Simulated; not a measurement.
An input:

```yaml
crystal:
  lattice:
    - [4.671240494, 0.0, 0.0]
    - [-2.335620247, 4.045412935, 0.0]
    - [0.0, 0.0, 2.7851841688]
  atoms:
    - { symbol: Pt, position: [1.0, 1.0, 0.0] }
    - { symbol: Pt, position: [0.3333333333, 0.6666666667, 0.5] }
    - { symbol: Pt, position: [0.6666666667, 0.3333333333, 0.5] }
hamiltonian:
  xc: revpbe
  pseudopotentials:
    kind: paw
    paw:
      Pt: "pseudopotentials/Pt.paw"
basis:
  ecutwfc: 420
  fft_grid_basis: typed
kpoints:
  mp_grid: { grid: [9, 9, 13], shift: [0, 0, 0] }
magnetization:
  spin_polarized: false
scf:
  occupations: { method: fermi_dirac, width: 0.1 }
  lower_state_search: "off"
output:
  stress: true
```

Output

```
Engine: dft, x86_64-unknown-linux-gnu
Pseudopotentials: kind: paw
Pseudopotential: Pt, paw, valence charge 18, recommended cutoff 420 eV (normal) 
Functional definition: revPBE
  parameter kappa = 1.245
  parameter beta = 0.06672455060314922
  exchange = pbe_x(kappa = kappa, mu = beta*pi^2/3)
  correlation = pbe_c(beta = beta)
Crystal: 3 atoms, lattice volume = 52.632 Å³
Basis set: ecut = 420 eV, 1023 PW (Γ)
Bands: 33, of which v1, the nominal top of the filled ones, is band 27 counted from 1 (26 counted from 0)
Symmetry: 24 space group operations
Space group: P6/mmm (ITA 191), of the structure as read, at distance tolerance 3.7e-5 Å
k-points: 84 of 1053
Non-local potential: Pt, projectors of the file, l = 0: 3, l = 1: 2, l = 2: 2, l = 3: 1
PAW form: soft (Blöchl's): semilocal exchange-correlation on the pseudo side does not see the compensation charge
PAW frozen core: Pt, regenerated for the run's functional, and the local potential with it (the file was generated under x = pbe(κ = 0.804, μ = 0.2195149727645171), c = pbe(β = 0.06672455060314922))
PAW one-centre angular grid: Pt, 590 points (default); XC on 64 Gauss nodes
Initial density: superposition of atomic densities (neutral atoms: chi_scale 0, normalization atom), corrected by the library's trained network
Initial wavefunctions: pseudopotential atomic-orbital guess
Functional: x = revpbe(κ = 1.245, μ = 0.2195149727645171), c = pbe(β = 0.06672455060314922)
SCF iter   1: F=—  HF=-37597.941541 eV  |F-HF|=—  |Δ(HF+E_count)|=         —  Δρ=6.57e-3  dr2=1.68e-2  ethr=1.77e-3  ⟨swp⟩=5.1  Hψ=9410  notcnv=0  defer=21
SCF iter   2: F=—  HF=-37597.943657 eV  |F-HF|=—  |Δ(HF+E_count)|=   2.12e-3  Δρ=3.42e-3  dr2=5.68e-3  ethr=3.11e-5  ⟨swp⟩=2.1  Hψ=4077  notcnv=0  defer=22
SCF iter   3: F=—  HF=-37597.943810 eV  |F-HF|=—  |Δ(HF+E_count)|=   1.53e-4  Δρ=5.08e-4  dr2=1.84e-4  ethr=1.05e-5  ⟨swp⟩=1.7  Hψ=3511  notcnv=0  defer=22
SCF iter   4: F=—  HF=-37597.943801 eV  |F-HF|=—  |Δ(HF+E_count)|=   8.51e-6  Δρ=1.06e-4  dr2=1.18e-5  ethr=3.41e-7  ⟨swp⟩=2.2  Hψ=4236  notcnv=0  defer=22
SCF iter   5: F=—  HF=-37597.943804 eV  |F-HF|=—  |Δ(HF+E_count)|=   2.67e-6  Δρ=3.36e-5  dr2=5.04e-7  ethr=2.18e-8  ⟨swp⟩=2.2  Hψ=3953  notcnv=0  defer=22
SCF iter   6: F=-37597.943804 eV  HF=-37597.943804 eV  |F-HF|=7.31e-9  |Δ(HF+E_count)|=   8.12e-8  Δρ=8.31e-6  dr2=2.80e-8  ethr=1.85e-10  ⟨swp⟩=4.0  Hψ=9042  notcnv=0
SCF 1 converged in 6 iterations: F = -37597.943804 eV  dr2 = 2.80e-8
SCF converged after 6 iterations
Free energy (F): -37597.943804 eV
Harris-Foulkes:  -37597.943804 eV  (|F-HF|=7.31e-9)
Internal energy: -37597.750967 eV  (E = F + TS)
E sigma→0 (E₀):  -37597.847386 eV
Entropy (-TS):   -0.192837 eV (-64.279 meV/atom)
Fermi energy:    19.075910 eV
--- Per-component energies (eV) ---
  E_band       = -580.014923
  E_kinetic    = 1903.381969
  E_local      = -5004.881576  (includes V_loc(G=0)·N_el)
  E_nonlocal   = 599.254064
  E_hartree    = 1843.603066
  E_xc         = -781.340645
  E_vxc        = -902.032209  (∫ρ·V_xc dr)
  E_paw        = -28390.681466  (= ΣΔE_a)
  E_vpaw       = -862.940465  (= ΣTr[D̂ρ^β])
  E_aug_tail   = 0.000586  (compensation charges beyond the density's cutoff)
  E_ewald      = -7767.005928
  E_core_change = -0.081038  (= ΣΔE_core)
  E_smearing   = -0.192837  (= −TS)
  E_closure    = -0.000000  (closes the sum)
  Σ components = -37597.943804   (vs F -37597.943804, Δ=0.00e0)
--- Stress (GPa, compression-positive) ---
      -13.847675      -0.000000       0.000000
       -0.000000     -13.847675       0.000000
        0.000000       0.000000     -13.271368
  P = ⅓ Tr σ = -13.6556 GPa (-136.556 kbar)
```

Time and hardware: the revPBE equation of state behind this (3 atoms in its input) needed 2.9 s of wall time on 2 threads of AMD EPYC 7R43 (Zen 3). The host was shared, and the program was a development build.
